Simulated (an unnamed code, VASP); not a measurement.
# Te2Mo in two plane-wave programs, part 2 of 2

Wanted: the spread between two codes on one cell, functional and k mesh. The structure shown is the end of the unnamed-code relaxation below.

VASP 6.6.1 and the unnamed code.

So far: The structure; the unnamed code: relaxation, PBE with D3(BJ).

### Step 3. VASP: single point, PBE with D3(BJ)

Level of this step: PBE with D3(BJ), no spin polarisation; plane waves and PAW (Te, Mo_sv) (VASP).

The same cell, functional, mesh and smearing now go to VASP, with its own data sets.

Lines of VASP's logs that name or quote its potential files are left out.

INCAR reads:

```
SYSTEM = Te2Mo
PREC = Accurate
ENCUT = 500
EDIFF = 1E-06
NELM = 120
ISMEAR = -1
SIGMA = 0.02
LREAL = .FALSE.
ALGO = Normal
GGA = PE
IVDW = 12
NBANDS = 64
LASPH = .TRUE.
LORBIT = 11
LWAVE = .FALSE.
LCHARG = .FALSE.
ISIF = 2
GGA_COMPAT = .FALSE.
EFERMI = MIDGAP
KPAR = 2
```

POSCAR reads:

```
Te2Mo
1.0
    3.4984350033      0.0000000000      0.0000000000
   -1.7492175016      3.0297335863      0.0000000000
    0.0000000000      0.0000000000     39.5655888000
Te Mo
8 4
Direct
    0.3333332963      0.6666667037      0.1943299671
    0.3333332963      0.6666667037      0.2862195676
    0.3333332963      0.6666667037      0.5406531644
    0.6666666296      0.3333333704      0.3675277438
    0.3333332963      0.6666667037      0.6324722562
    0.6666666296      0.3333333704      0.4593468356
    0.6666666296      0.3333333704      0.7137804324
    0.6666666296      0.3333333704      0.8056700329
    0.6666666296      0.3333333704      0.2402488497
    0.3333332963      0.6666667037      0.4134362061
    0.6666666296      0.3333333704      0.5865637939
    0.3333332963      0.6666667037      0.7597511503
```

KPOINTS reads:

```
Automatic mesh
0
Gamma
11 11 1
0 0 0
```

The projector-augmented-wave data sets are Te and Mo_sv (PBE family, release 64).

Launch:

```console
$ mpirun -np 2 vasp_std
```

Numbers of over 12 decimals in the logs are rounded to 6 here.

The program printed:

```text
[banner, memory and clock lines left out]
running    2 mpi-ranks, on    1 nodes
 distrk:  each k-point on    1 cores,    2 groups
 distr:  one band on    1 cores,    1 groups

 POSCAR found type information on POSCAR TeMo
 POSCAR found :  2 types and      12 ions
 LDA part: xc-table for (Slater+PW92), standard interpolation
 POSCAR, INCAR and KPOINTS ok, starting setup
 FFT: planning ... GRIDC
 FFT: planning ... GRID_SOFT
 FFT: planning ... GRID
 WAVECAR not read
 entering main loop
       N       E                     dE             d eps       ncg     rms          rms(c)
DAV:   1     0.815288865874E+03    0.81529E+03   -0.52305E+04  2512   0.136E+03
DAV:   2    -0.152914151434E+02   -0.83058E+03   -0.80867E+03  2544   0.317E+02
DAV:   3    -0.714882798218E+02   -0.56197E+02   -0.54578E+02  2504   0.694E+01
DAV:   4    -0.743200348287E+02   -0.28318E+01   -0.28028E+01  2800   0.141E+01
DAV:   5    -0.744125326554E+02   -0.92498E-01   -0.92263E-01  2752   0.272E+00    0.310E+01
DAV:   6    -0.728297046846E+02    0.15828E+01   -0.14219E+01  2360   0.141E+01    0.125E+01
DAV:   7    -0.729371211543E+02   -0.10742E+00   -0.14190E+01  2272   0.121E+01    0.937E+00
DAV:   8    -0.718877769611E+02    0.10493E+01   -0.33113E+00  2464   0.637E+00    0.487E+00
DAV:   9    -0.719163173658E+02   -0.28540E-01   -0.10004E+00  2584   0.311E+00    0.233E+00
DAV:  10    -0.718730800103E+02    0.43237E-01   -0.17890E-01  2408   0.158E+00    0.702E-01
DAV:  11    -0.718741433842E+02   -0.10634E-02   -0.15398E-02  2720   0.430E-01    0.469E-01
DAV:  12    -0.718738685797E+02    0.27480E-03   -0.45151E-03  2576   0.194E-01    0.275E-01
DAV:  13    -0.718738207534E+02    0.47826E-04   -0.34317E-04  2648   0.563E-02    0.321E-01
DAV:  14    -0.718737048625E+02    0.11589E-03   -0.72306E-05  2552   0.287E-02    0.266E-01
[...]
DAV:  21    -0.718736397323E+02   -0.81178E-05   -0.30602E-06  1776   0.383E-03    0.226E-02
DAV:  22    -0.718736563154E+02   -0.16583E-04   -0.23718E-06  1728   0.460E-03    0.841E-03
DAV:  23    -0.718736614098E+02   -0.50945E-05   -0.65182E-07  1488   0.237E-03    0.542E-03
DAV:  24    -0.718736759095E+02   -0.14500E-04   -0.14262E-06  1616   0.325E-03    0.403E-03
DAV:  25    -0.718736848952E+02   -0.89857E-05   -0.53681E-07  1472   0.199E-03    0.670E-03
DAV:  26    -0.718736877224E+02   -0.28272E-05   -0.11243E-07  1216   0.920E-04    0.529E-03
DAV:  27    -0.718736923981E+02   -0.46757E-05   -0.38546E-07  1376   0.204E-03    0.992E-04
DAV:  28    -0.718736932426E+02   -0.84452E-06   -0.99886E-08  1176   0.896E-04
   1 F= -.78044808E+02 E0= -.78044808E+02  d E =-.121409E-08
```

Hardware: 2 MPI ranks of AMD EPYC 9R45 (Zen 5), shared host.

Parts of OUTCAR (step 3):

```text
ion  position               nearest neighbor table
   1  0.333  0.667  0.194-   9 2.72   9 2.72   9 2.72   2 3.64
   2  0.333  0.667  0.286-   9 2.72   9 2.72   9 2.72   1 3.64
   3  0.333  0.667  0.541-  11 2.72  11 2.72  11 2.72   5 3.63
   4  0.667  0.333  0.368-  10 2.72  10 2.72  10 2.72   6 3.63
   5  0.333  0.667  0.632-  11 2.72  11 2.72  11 2.72   3 3.63
   6  0.667  0.333  0.459-  10 2.72  10 2.72  10 2.72   4 3.63
   7  0.667  0.333  0.714-  12 2.72  12 2.72  12 2.72   8 3.64
   8  0.667  0.333  0.806-  12 2.72  12 2.72  12 2.72   7 3.64
   9  0.667  0.333  0.240-   1 2.72   1 2.72   1 2.72   2 2.72   2 2.72   2 2.72
  10  0.333  0.667  0.413-   4 2.72   4 2.72   4 2.72   6 2.72   6 2.72   6 2.72
  11  0.667  0.333  0.587-   5 2.72   5 2.72   5 2.72   3 2.72   3 2.72   3 2.72
  12  0.333  0.667  0.760-   8 2.72   8 2.72   8 2.72   7 2.72   7 2.72   7 2.72

  LATTYP: Found a hexagonal cell.
 ALAT       =     3.4984350033
 C/A-ratio  =    11.3095108992

 Subroutine GETGRP returns: Found 12 space group operations
 (whereof 12 operations were pure point group operations)

The static configuration has the point symmetry D_3d.

 Found     16 irreducible k-points:

   k-points           NKPTS =     16   k-points in BZ     NKDIM =     16   number of bands    NBANDS=     64

   dimension x,y,z NGX =    28 NGY =   28 NGZ =  294
   dimension x,y,z NGXF=    56 NGYF=   56 NGZF=  588

   ENCUT  =  500.0 eV  36.75 Ry    6.06 a.u.   6.38  6.38 72.14*2*pi/ulx,y,z

   NELECT =     104.0000    total number of electrons

 k-points in reciprocal lattice and weights: Automatic mesh
   0.00000000  0.00000000  0.00000000       0.008
   0.09090909  0.00000000  0.00000000       0.050
   0.18181818  0.00000000  0.00000000       0.050
   0.27272727  0.00000000  0.00000000       0.050
   0.36363636  0.00000000  0.00000000       0.050
   0.45454545  0.00000000  0.00000000       0.050
   0.09090909  0.09090909  0.00000000       0.050
   0.18181818  0.09090909  0.00000000       0.099
   0.27272727  0.09090909  0.00000000       0.099
[...]
0.27272727  0.27272727  0.00000000       0.050
   0.36363636  0.27272727  0.00000000       0.050

 average (electrostatic) potential at core
       1 -89.8184       2 -89.8431       3 -89.8528       4 -89.8537       5 -89.8537
       6 -89.8528       7 -89.8431       8 -89.8184       9 -77.0608      10 -77.0622
      11 -77.0622      12 -77.0608

 E-fermi :   4.8737

 k-point     1 :       0.0000    0.0000    0.0000
  band No.  band energies     occupation
    ...
     48       3.5265      2.00000
     49       3.5279      2.00000
     50       4.4293      2.00000
     51       4.5002      2.00000
     52       4.5360      2.00000
     53       7.4200      0.00000
     54       7.4200      0.00000
     55       7.4527      0.00000
     56       7.4527      0.00000
     57       7.5086      0.00000
    ...

 k-point     2 :       0.0909    0.0000    0.0000
  band No.  band energies     occupation
    ...
     48       3.6471      2.00000
     49       3.6508      2.00000
     50       4.4174      2.00000
     51       4.4470      2.00000
     52       4.4949      2.00000
     53       7.0044      0.00000
     54       7.0189      0.00000
     55       7.0512      0.00000
     56       7.1106      0.00000
     57       7.1437      0.00000
    ...

 k-point     3 :       0.1818    0.0000    0.0000
  band No.  band energies     occupation
    ...
     48       3.5887      2.00000
     49       3.5945      2.00000
     50       3.9669      2.00000
     51       4.0199      2.00000
     52       4.1166      2.00000
     53       6.1811      0.00000
     54       6.2468      0.00000
     55       6.3545      0.00000
     56       6.4494      0.00000
     57       6.5370      0.00000
    ...

 Edisp (eV)   -6.17111

  Total      -0.01289    -0.01289     0.11181    -0.00000     0.00000     0.00000
  in kB      -0.04925    -0.04925     0.42715    -0.00000     0.00000     0.00000
  external pressure =        0.11 kB  Pullay stress =        0.00 kB

  energy-cutoff  :      500.00
  volume of cell :      419.37
      direct lattice vectors                 reciprocal lattice vectors
     3.498435003  0.000000000  0.000000000     0.285842098  0.165031012  0.000000000
    -1.749217502  3.029733586  0.000000000     0.000000000  0.330062024  0.000000000
     0.000000000  0.000000000 39.565588800     0.000000000  0.000000000  0.025274488

 POSITION                                       TOTAL-FORCE (eV/Angst)
 -----------------------------------------------------------------------------------
     -0.00000      2.01982      7.68878         0.000000     -0.000000     -0.015377
     -0.00000      2.01982     11.32445         0.000000      0.000000      0.017382
     -0.00000      2.01982     21.39126         0.000000      0.000000     -0.017295
      1.74922      1.00991     14.54145        -0.000000     -0.000000     -0.017247
     -0.00000      2.01982     25.02414         0.000000     -0.000000      0.017247
      1.74922      1.00991     18.17433        -0.000000     -0.000000      0.017295
      1.74922      1.00991     28.24114        -0.000000      0.000000     -0.017382
      1.74922      1.00991     31.87681        -0.000000      0.000000      0.015377
      1.74922      1.00991      9.50559         0.000000     -0.000000      0.000010
     -0.00000      2.01982     16.35785         0.000000      0.000000     -0.000213
      1.74922      1.00991     23.20774        -0.000000     -0.000000      0.000213
     -0.00000      2.01982     30.06000        -0.000000     -0.000000     -0.000010
 -----------------------------------------------------------------------------------
    total drift:                                0.001930     -0.001114      0.000000

  FREE ENERGIE OF THE ION-ELECTRON SYSTEM (eV)
  ---------------------------------------------------
  free  energy   TOTEN  =       -78.0448076289 eV

  energy  without entropy=      -78.0448076277  energy(sigma->0) =      -78.04480763

 total charge
# of ion       s       p       d       tot
------------------------------------------
    1        1.384   1.983   0.062   3.430
    2        1.387   1.977   0.066   3.430
    3        1.387   1.977   0.066   3.430
    4        1.387   1.977   0.066   3.430
    5        1.387   1.977   0.066   3.430
    6        1.387   1.977   0.066   3.430
    7        1.387   1.977   0.066   3.430
    8        1.384   1.983   0.062   3.430
    9        2.254   6.147   3.990  12.392
   10        2.255   6.147   3.994  12.396
   11        2.255   6.147   3.994  12.396
   12        2.254   6.147   3.990  12.392
--------------------------------------------------
tot         20.110  40.415  16.491  77.015

[... 3 further parts left out ...]
```

This run has no spin polarisation, so a moment on Mo, if there is one, isn't seen.

### Step 4. Side by side

Known differences besides the potentials themselves: the data sets hold 184 valence electrons in the unnamed code (on its PAW soft_1 files) and 104 in VASP; the cutoff is 600 eV in the unnamed code and 500 eV in VASP; the unnamed code's pressure holds a Pulay correction, VASP's none. Total energies have different zeros and are not compared.

Compared:

| quantity | unnamed code | VASP | difference |
| --- | --- | --- | --- |
| pressure (GPa) | -0.01 | 0.01 | -0.02 |
| gap on the k mesh (eV) | 0.702 | 0.696 | +0.005 |

The largest component of a force difference here is 18 meV/Å. A gap on the mesh is an upper bound, since the band edges may lie between its points. Where the cell holds vacuum, a pressure given here is an average over it and none of the material.

### Step 5. What came out

```
difference in gap on the k mesh (single point, PBE with D3(BJ)) : 0.0054 eV
r.m.s. force difference (single point, PBE with D3(BJ))         : 8.1 meV/Å
```

In words: The r.m.s. force difference is 8.1 meV/Å (single point, PBE with D3(BJ)), within the 12 meV/Å picked in this series as the mark of a large difference. The data sets hold unlike numbers of valence electrons (184 in the unnamed code and 104 in VASP), so part of the differences may come from the potentials. How closely two codes agree says nothing of how well the functional describes the real material.

[Lines on the potential files, build, host, timing and source positions are cut from VASP's logs without a mark.]

[Logs are printed without paths, hosts, clocks, repeated set-up lines and the standing remarks that a program may print on its own settings, such as how far it seeks lower states.]

[Hosts, paths, dates, database ids (printed as entryN), source tags and the programs' standing remarks are cut or masked in the printed files.]

[VASP runs that did not converge can be left out without a line of their own.]
